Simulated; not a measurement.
# A decomposition energy, worked out: Ga2AsP

The calculation used DFT PBE, scalar-relativistic, plane waves, PAW. All cells share a 420 eV cutoff and Γ-centred k meshes spaced at most about 0.3 Å⁻¹ (2π included). No spin polarisation.

Formation energies are uncorrected and refer to the elements' standard structures at the same level. The references include black phosphorus.

All energies are static (0 K, no zero-point motion). The reference forms of As and P are held partly by dispersion forces, which this level lacks.

A trial structure of Ga2AsP (reached from: P and As ordered on wurtzite sites; relaxed: space group P3m1 (No. 156), a = 3.963 Å, c = 6.534 Å) has a formation energy of -0.371 eV/atom. At its composition the lowest mixture among the elements and 4 reference phases computed alike (others may be missing) consists of these:

```tsv
phase	source	ΔE_f (eV/atom)
GaAs (F-43m)	COD	-0.352
GaP (F-43m)	Materials Project	-0.432
```

Task: Write the balanced decomposition and find its energy per atom, per formula unit and per mole of formula units.

Result: Balancing Ga, As and P gives Ga2AsP → GaAs + GaP. The left side holds 4 atoms, and the products take 2/4 (GaAs) and 2/4 (GaP) of them. The mixture therefore lies at 2/4 × (-0.352) + 2/4 × (-0.432) = -0.392 eV/atom. The reaction energy is -0.392 − (-0.371) = -0.021 eV/atom. Times 4 atoms that is -0.084 eV per Ga2AsP, and times 96.485 it is -8 kJ per mole of Ga2AsP. Decomposition is downhill, so the trial structure is unstable against this mixture. A margin this small is within the errors of the functional.
